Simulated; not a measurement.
All numbers below come from an electronic-structure code, DFT PBE, scalar-relativistic, plane waves, PAW. All cells share a 420 eV cutoff and Γ-centred k meshes spaced at most about 0.3 Å⁻¹ (2π included). No spin polarisation in the final relaxations.

These are static total energies at zero pressure. All come from trial cells, and lower structures may exist.

Question: Which of these relaxed structures of CaTiC6N6 is the lowest in energy?
1. Space group Fm-3m (No. 225), cubic, a = 11.565 Å. Ca is surrounded by 6 N at 2.46 Å; around Ti lie 6 C at 2.15 Å; C is surrounded by 1 N at 1.17 Å and 1 Ti at 2.15 Å; N has 1 C at 1.17 Å and 1 Ca at 2.46 Å.
2. Space group Fm-3m (No. 225), cubic, a = 11.631 Å. Around Ca lie 6 C at 2.60 Å; around Ti lie 6 N at 2.04 Å; C has 1 N at 1.18 Å and 1 Ca at 2.60 Å; around N lie 1 C at 1.18 Å and 1 Ti at 2.04 Å.

Answer: 1. It has space group Fm-3m (No. 225); the next, 2, with space group Fm-3m (No. 225), lies 25 meV/atom higher. The shortest distance is 1.17 Å (C–N) in the lowest and 1.18 Å (C–N) in the next. Even the lowest lies +0.07 eV/atom against the elements.

Cells relaxed within their symmetry can be saddle points. Some types were kept out of the candidates beforehand, so the set may lack a known form.

Timing: of two of the runs behind this (PBE cell relaxation; inputs of 14 atoms), the shorter took 13 s of wall time and the longer 36 s, on one thread of AMD EPYC 9R45 (Zen 5) or Intel Xeon 6975P-C (Granite Rapids). The hosts were shared with other jobs. The program was a development build.
